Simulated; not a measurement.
Phonon dispersion of ZnCd$_{3}$S$_{4}$

These are results of DFT PBE, scalar-relativistic, plane waves, PAW, not measurements. Plane waves to 420 eV; Γ-centred k mesh 12×12×2; fixed occupations. No spin polarisation. Phonons by linear response, acoustic sum rule imposed.

Equilibrium structure at this level:
```
Zn Cd S
1.0
     4.09998    0.00000    0.00000
    -2.04999    3.55068    0.00000
     0.00000    0.00000   13.48420
Zn Cd S
1 3 4
Cartesian
  0.0000 2.3671 6.7743
  0.0000 2.3671 0.0463
  2.0500 1.1836 3.5327
  2.0500 1.1836 10.0472
  0.0000 2.3671 2.6024
  0.0000 2.3671 9.1304
  2.0500 1.1836 6.0984
  2.0500 1.1836 12.6039
```

It was reached by relaxing an invented guess, and it needn't be the stable form of this composition. The q mesh is coarse, so values between its points are rough. Modes under 40 cm⁻¹ are poorly fixed.

Force constants from linear response on a 2×2×1 q mesh.

Path: Γ–M–K–Γ–A–L–H–A | L–M | H–K. Only the points of the 2×2×1 mesh were computed; the rest is interpolation, which is rough on so few points. On the mesh no mode is imaginary. Distance along the path (Å⁻¹), then the branches (cm⁻¹, negative for imaginary; the LO field is included):
```
0.000  0 0 0 36 36 37 37 54 54 100 108 147 199 210 229 231 236 236 240 242 285 287 290 308
0.221  18 20 39 40 48 52 55 59 72 99 107 145 201 218 232 234 239 243 245 247 282 286 287 304
0.442  31 39 45 46 57 63 69 82 97 119 121 143 204 232 238 240 247 253 254 262 277 282 288 297
0.664  39 49 49 50 55 63 75 88 119 133 144 151 209 241 247 247 254 257 261 271 274 285 289 295
0.885  42 50 51 51 54 66 77 83 128 137 151 158 211 244 250 252 257 258 265 268 278 286 289 296
1.012  45 48 50 59 60 66 81 86 127 135 150 156 213 243 251 253 257 260 265 268 278 285 288 295
1.140  41 45 60 63 70 74 82 99 124 132 147 152 218 240 252 257 259 262 266 270 278 283 286 293
1.268  39 43 60 72 78 83 85 113 123 127 142 149 225 236 253 258 263 264 268 273 277 281 284 289
1.396  38 42 60 74 80 86 88 122 124 124 137 148 230 232 253 258 263 267 272 272 278 279 283 287
1.651  41 46 59 66 76 77 81 104 117 129 141 148 220 238 251 256 258 262 268 272 273 281 288 289
1.906  42 44 50 56 60 62 77 85 100 122 125 143 208 234 241 245 251 254 258 264 275 281 288 295
2.162  22 24 41 43 53 53 57 62 75 100 108 144 201 220 232 235 240 244 247 249 282 285 287 303
2.417  0 0 0 36 36 37 37 54 54 100 108 147 199 210 229 231 236 236 240 242 285 287 290 308
2.446  3 3 7 35 35 38 38 54 54 98 110 148 199 199 231 231 236 236 242 242 287 289 290 312
2.505  9 9 22 32 32 39 39 54 54 88 117 147 199 199 230 230 236 236 242 242 287 289 290 312
2.563  14 14 29 29 36 40 40 54 54 76 123 145 199 199 230 230 236 236 242 242 287 289 290 312
2.621  20 20 24 24 41 41 50 54 54 64 127 144 199 199 230 230 236 236 242 242 287 289 290 312
2.761  23 24 28 30 42 46 55 55 59 60 127 142 200 204 231 233 237 238 243 243 286 288 288 310
2.982  31 31 34 36 46 64 70 76 86 93 124 140 202 222 236 241 243 246 249 255 280 284 287 301
3.203  39 39 42 46 50 73 74 86 113 122 136 146 206 235 244 247 251 254 258 268 274 283 289 295
3.424  44 47 49 52 56 66 77 82 128 134 149 156 210 242 249 252 257 258 264 268 277 285 290 295
3.599  46 48 52 54 58 63 78 82 130 135 150 157 211 243 250 252 258 259 265 267 278 285 290 296
3.727  47 49 54 60 64 68 80 92 128 133 148 154 215 242 252 254 259 262 266 267 278 283 288 294
3.854  45 47 55 67 75 78 82 106 126 130 144 150 222 238 252 257 261 264 267 271 278 281 286 290
3.982  45 46 54 71 82 83 87 119 125 126 137 148 228 234 253 258 264 266 270 273 278 280 284 286
4.174  44 47 55 70 80 81 85 115 124 127 139 148 226 236 252 258 263 265 269 273 276 280 286 287
4.429  39 47 54 61 68 71 79 94 116 123 136 146 214 236 248 251 256 257 264 270 272 282 288 292
4.684  30 35 38 42 53 69 70 80 92 99 125 140 204 225 239 242 246 248 252 258 278 283 287 299
4.940  24 25 29 31 42 48 55 56 61 62 127 142 200 206 232 234 237 238 243 244 286 287 288 309
5.067  45 47 52 52 56 63 77 81 130 136 151 158 211 243 250 252 258 259 264 267 278 285 290 296
5.126  44 48 52 52 56 64 77 82 130 136 151 158 211 243 250 252 258 259 264 267 278 285 290 296
5.184  43 49 51 52 55 65 77 82 129 136 151 158 211 244 250 252 258 258 264 267 278 285 290 296
5.242  43 50 51 51 54 66 77 83 128 136 151 158 211 244 250 252 258 258 265 268 278 286 289 296
5.301  42 50 51 51 54 66 77 83 128 137 151 158 211 244 250 252 257 258 265 268 278 286 289 296
5.330  44 45 55 71 83 84 88 122 125 125 136 148 230 232 253 258 264 266 271 272 279 280 283 286
5.388  42 44 57 72 82 85 88 122 125 125 136 148 230 232 253 258 264 266 272 272 279 279 283 286
5.446  40 43 59 73 81 86 88 122 124 124 137 148 230 232 253 258 263 267 272 272 279 279 283 286
5.504  38 42 60 74 80 86 88 122 124 124 137 148 230 232 253 258 263 267 272 272 278 279 283 286
```

Timing: a run of the PBE phonon calculation behind this took 29 min of wall time on 4 threads of Arm Neoverse V2, with a peak memory of 3.7 GiB. Launch command: `dft run input.yaml --threads 4 --pin off --max-ram 8192MiB --backend cpu --events-out ev --progress --plain --runs-dir out`. The host was shared with other jobs. The program was a development build.
